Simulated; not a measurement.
An input:

```yaml
crystal:
  lattice:
    - [0.0, 1.7691019796, 1.7691019796]
    - [1.7691019796, 0.0, 1.7691019796]
    - [1.7691019796, 1.7691019796, 0.0]
  atoms:
    - { symbol: Co, position: [0.0, 0.0, 0.0], spin: 1.7 }
hamiltonian:
  xc: rpbe
  pseudopotentials:
    kind: paw
    paw:
      Co: "pseudopotentials/Co.paw"
basis:
  ecutwfc: 420
  fft_grid_basis: typed
kpoints:
  mp_grid: { grid: [15, 15, 15], shift: [0, 0, 0] }
magnetization:
  spin_polarized: true
scf:
  occupations: { method: fermi_dirac, width: 0.05 }
relax:
  max_steps: 60
  f_tol: 0.01
  cell: {}
```

and its output:

```
Engine: dft, x86_64-unknown-linux-gnu
Pseudopotentials: kind: paw
Pseudopotential: Co, paw, valence charge 17, recommended cutoff 420 eV (normal) 
Functional definition: RPBE
  parameter kappa = 0.804
  parameter beta = 0.06672455060314922
  exchange = rpbe_x(kappa = kappa, mu = beta*pi^2/3)
  correlation = pbe_c(beta = beta)
Crystal: 1 atoms, lattice volume = 11.074 Å³
Basis set: ecut = 420 eV, 181 PW (Γ), exchange–correlation on 36×36×36 points (8 copies of the dense FFT grid, shifted against one another)
Bands: 14, of which v1, the nominal top of the filled ones, is band 9 counted from 1 (8 counted from 0)
Symmetry: 48 space group operations
Space group: Fm-3m (ITA 225), of the structure as read, at distance tolerance 2.2e-5 Å
Magnetic group: BNS 225.116 (UNI 1618), of the structure as read, at distance tolerance 2.2e-5 Å
k-points: 120 of 3375
Non-local potential: Co, projectors of the file, l = 0: 3, l = 1: 2, l = 2: 3, l = 3: 1
PAW form: soft (Blöchl's): semilocal exchange-correlation on the pseudo side does not see the compensation charge
PAW frozen core: Co, regenerated for the run's functional, and the local potential with it (the file was generated under x = pbe(κ = 0.804, μ = 0.2195149727645171), c = pbe(β = 0.06672455060314922))
PAW one-centre angular grid: Co, 590 points (default); XC on 64 Gauss nodes
Initial density: superposition of atomic densities (chi_scale 0.1, normalization cell)
Starting moments: Σ|m| = 1.7 μB on 1 of 1 site
Initial wavefunctions: pseudopotential atomic-orbital guess
Functional: x = rpbe, c = pbe(β = 0.06672455060314922)
SCF iter   1: F=—  HF=-5130.731741 eV  |F-HF|=—  |Δ(HF+E_count)|=         —  Δρ=1.11e-1 (↑2.75e-2 ↓1.11e-1)  dr2=1.22e0  dr2_m=1.83e-1  M=1.696 μB ∫|m|=1.762 μB  β_m=0.30  ethr=3.10e-3  ⟨swp⟩=5.6  Hψ=16704  notcnv=0
Mixer restart at iter 1: flushing history
SCF iter   2: F=—  HF=-5130.284065 eV  |F-HF|=—  |Δ(HF+E_count)|=   4.48e-1  Δρ=6.11e-2 (↑6.11e-2 ↓1.72e-2)  dr2=1.10e-1  dr2_m=1.47e-1  M=1.707 μB ∫|m|=1.794 μB  β_m=0.29  ethr=3.10e-3  ⟨swp⟩=2.9  Hψ=8400  notcnv=0  defer=111
SCF iter   3: F=—  HF=-5130.575485 eV  |F-HF|=—  |Δ(HF+E_count)|=         —  Δρ=4.18e-2 (↑4.18e-2 ↓3.08e-2)  dr2=8.53e-3  dr2_m=1.32e-1  M=1.739 μB ∫|m|=1.845 μB  β_m=0.29  ethr=6.49e-4  ⟨swp⟩=2.5  Hψ=6691  notcnv=0  defer=108
Mixer restart at iter 3: flushing history
SCF iter   4: F=—  HF=-5130.751711 eV  |F-HF|=—  |Δ(HF+E_count)|=   1.76e-1  Δρ=3.01e-2 (↑3.01e-2 ↓2.08e-2)  dr2=7.02e-3  dr2_m=6.45e-2  M=1.725 μB ∫|m|=1.843 μB  β_m=0.62  ethr=5.02e-5  ⟨swp⟩=2.2  Hψ=6427  notcnv=0  defer=107
...
SCF iter   5: F=—  HF=-5131.032572 eV  |F-HF|=—  |Δ(HF+E_count)|=   2.07e-8  Δρ=1.59e-6 (↑1.33e-6 ↓1.59e-6)  dr2=3.33e-11  dr2_m=1.84e-10  M=1.680 μB ∫|m|=1.851 μB  β_m=0.83  ethr=1.98e-11  ⟨swp⟩=2.2  Hψ=5239  notcnv=0
SCF iter   6: F=—  HF=-5131.032573 eV  |F-HF|=—  |Δ(HF+E_count)|=   6.74e-7  Δρ=1.18e-6 (↑1.18e-6 ↓6.84e-7)  dr2=1.96e-10  dr2_m=8.42e-12  M=1.680 μB ∫|m|=1.851 μB  β_m=0.92  ethr=1.00e-12  ⟨swp⟩=2.0  Hψ=5495  notcnv=0
SCF iter   7: F=—  HF=-5131.032573 eV  |F-HF|=—  |Δ(HF+E_count)|=  7.19e-11  Δρ=2.89e-7 (↑2.89e-7 ↓1.73e-7)  dr2=1.34e-11  dr2_m=5.03e-13  M=1.680 μB ∫|m|=1.851 μB  β_m=0.96  ethr=1.00e-12  ⟨swp⟩=2.3  Hψ=4744  notcnv=0
SCF iter   8: F=—  HF=-5131.032573 eV  |F-HF|=—  |Δ(HF+E_count)|=  6.37e-12  Δρ=3.92e-8 (↑3.92e-8 ↓3.01e-8)  dr2=2.87e-13  dr2_m=1.49e-14  M=1.680 μB ∫|m|=1.851 μB  β_m=0.98  ethr=1.00e-12  ⟨swp⟩=1.0  Hψ=3360  notcnv=0
SCF iter   9: F=-5131.032573 eV  HF=-5131.032573 eV  |F-HF|=1.82e-12  |Δ(HF+E_count)|=  1.82e-12  Δρ=2.25e-8 (↑1.13e-8 ↓2.25e-8)  dr2=7.28e-14  dr2_m=3.95e-15  M=1.680 μB ∫|m|=1.851 μB  ethr=1.00e-12  ⟨swp⟩=3.0  Hψ=11207  notcnv=0
SCF 4 converged in 9 iterations: F = -5131.032573 eV  dr2 = 7.28e-14
relax step   4: F+E_penalty+E_count = -5131.03257267 eV  Δ(F+E_penalty+E_count) = -1.471e-4 eV  max|allowed force component| = 0.000e0 eV/Å  Δτ_max = 0.0000 Å  P = +0.043 GPa  Ω = 11.220 Å³  stress off target by 4.27e-2 GPa  SCF on the basis re-selected at this cell (its energy is not comparable with the rows above)  (9 SCF iters)
basis re-selected at this cell: Δ(F+E_penalty+E_count) = -1.471e-4 eV, ΔP = +0.014 GPa vs the last step (what re-selecting the basis moved, of the pressure what is left beyond the Pulay correction that the steps carried, after the strain that the cell walked since its last selection, with what the two solves' SCF thresholds leave and, on support functions, any second-order correction that the steps lacked; it is no measure of the basis error at this ecutwfc). This SCF's stress stands 4.27e-2 GPa from its target on what of the cell is left free (relax.cell.stress_tol is 5.00e-2 GPa) and its largest allowed force component is 0.00e0 eV/Å (relax.f_tol is 1.00e-2 eV/Å): within both
SCF converged after 9 iterations
Magnetization: 1.6804 μB (9.3402 up, 7.6598 down)
Absolute magnetization: 1.8517 μB (∫|ρ↑−ρ↓|, with the PAW one-centre terms)
Spin contamination: 0.0308 ħ² per cell (⟨S²⟩ above its minimum at these occupations)
Per-site moments (μB) at R_I (Å): [(1.7582608066834529, 1.0365680194497744)]
Free energy (F): -5131.032573 eV
Harris-Foulkes:  -5131.032573 eV  (|F-HF|=1.82e-12)
Internal energy: -5131.022822 eV  (E = F + TS)
E sigma→0 (E₀):  -5131.027697 eV
Entropy (-TS):   -0.009751 eV (-9.751 meV/atom)
Fermi energy:    18.231676 eV
--- Per-component energies (eV) ---
  E_band       = -254.524239
  E_kinetic    = 452.398998
  E_local      = -2879.383291  (includes V_loc(G=0)·N_el)
  E_nonlocal   = 453.573651
  E_hartree    = 1205.733419
  E_xc         = -158.847495
  E_vxc        = -204.629470  (∫ρ·V_xc dr)
  E_paw        = -1519.991023  (= ΣΔE_a)
  E_vpaw       = -487.951018  (= ΣTr[D̂ρ^β])
  E_aug_tail   = 0.000070  (compensation charges beyond the density's cutoff)
  E_ewald      = -2684.460832
  E_core_change = -0.046320  (= ΣΔE_core)
  E_smearing   = -0.009751  (= −TS)
  E_closure    = 0.000000  (closes the sum)
  Σ components = -5131.032573   (vs F -5131.032573, Δ=0.00e0)
--- Forces (eV/Å), atoms counted from 1 ---
  atom   1  Co    -0.00000000     0.00000000    -0.00000000
  max |Σ_I F_I| component: 9.04e-32 eV/Å
--- Stress (GPa, compression-positive) ---
        0.042666      -0.000000       0.000000
       -0.000000       0.042666      -0.000000
        0.000000      -0.000000       0.042666
  P = ⅓ Tr σ = 0.0427 GPa (0.427 kbar)
--- Relaxed structure (3 steps of the walk, 3 accepted, 1 SCFs on fresh bases) ---
  F+E_penalty+E_count = -5131.03257267 eV   max|allowed force component| = 0.000e0 eV/Å   (the final SCF, on the basis selected at the relaxed cell)
  cell:  # Å, volume = 11.2204 Å³
    - [-1.9107645123358464e-35, 1.7768830926401078, 1.7768830926401078]
    - [1.7768830926401078, 9.553822561679232e-36, 1.7768830926401078]
    - [1.7768830926401078, 1.7768830926401078, -9.553822561679231e-36]
  atoms:
    - { symbol: Co, position: [0.0, 0.0, 0.0] }
```

Timing: the RPBE relaxation behind this needed 5.7 s on 2 threads of AMD EPYC 7B13 (Zen 3). The host was shared with other jobs. The program was a development build.
